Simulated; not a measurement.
# BiSe (CsCl-type structure)

Level of theory: DFT, PBE, scalar-relativistic, no spin polarisation; plane waves to 420 eV with PAW datasets, 10×10×10 k-mesh, Gaussian smearing of 0.05 eV. The datasets are the program's generated set soft_2.

```
Bi Se
1.0
     3.71161    0.00000    0.00000
     0.00000    3.71161    0.00000
     0.00000    0.00000    3.71161
Bi Se
1 1
Direct
  0.00000 0.00000 0.00000
  0.50000 0.50000 0.50000
```

The start was a prototype's sites filled with these elements. The Crystallography Open Database lists the compound in space group Fm-3m (rock salt), so this is a trial structure.

The run above is the reference. The same cell was run again with other input settings; several of them aren't fit for production, so the rows show the settings' effect and aren't properties of the material.

```tsv
keys changed	outcome	ΔE (meV/atom)	P (GPa)	gap on the mesh (eV)	cell moment (μB)	largest force component (eV/Å)	SCF iterations	rough core-seconds	new warnings
none (reference)	converged	0.0	0.0	metal	–	0.000	–	–	–
scf.occupations.method: "gaussian" → "fermi_dirac"; scf.occupations.width: 0.05 → 0.2; scf.lower_state_search: "standard"; basis.xc_grid: 4	converged	0.0	0.3	metal	–	0.000	6	4	–
basis.xc_grid: 1; scf.occupations.method: "gaussian" → "fermi_dirac"; scf.occupations.width: 0.05 → 0.2	converged	0.0	0.3	metal	–	0.000	6	4	–
kpoints.mp_grid.grid: [10, 10, 10] → [12, 12, 12]	converged	4.3	0.2	metal	–	0.000	6	3	–
scf.initial_density.chi_scale: 0.3; kpoints.mp_grid.grid: [10, 10, 10] → [3, 3, 3]	converged	95.1	-1.5	metal	–	0.000	8	0.7	–
scf.occupations.method: "gaussian" → "fermi_dirac"; scf.occupations.width: 0.05 → 0.15	converged	-0.5	0.1	metal	–	0.000	6	2.4	–
accuracy: "medium"; hamiltonian.xc: "pbe" → "revpbe"	converged	–	1.2	metal	–	0.000	6	2.4	–
kpoints.mp_grid.shift: [0.5, 0.5, 0.5]	converged	7.8	0.2	metal	–	0.000	6	1.6	–
basis.xc_grid: 4; scf.convergence.dr2_threshold: 1e-06	converged	0.0	0.0	metal	–	0.000	6	2.6	force scf threshold loose; stress scf threshold loose
```

ΔE is the energy with the smearing extrapolated to zero. It is left out where the change alters the Hamiltonian or the spin treatment. The varied runs start from atomic densities (corrected by the program's trained start where that serves), with the default search for lower states unless a row changes it.

Question: What happens with these changes: kpoints.mp_grid.shift: [0.5, 0.5, 0.5]; scf.n_extra_bands: 8?

Answer: outcome converged, ΔE (meV/atom) 7.8, P (GPa) 0.2, gap on the mesh (eV) metal, largest force component (eV/Å) 0.000, SCF iterations 7, rough core-seconds 2.7.

Of the reference: Scalar-relativistic only: spin–orbit splittings of the heavy atoms' levels are missing. The cell is a metal with an odd number of electrons, and spin polarisation wasn't tried.

Hardware used for the timed runs behind this: 2 threads of Arm Neoverse V2. The hosts were shared, and the program was a development build.
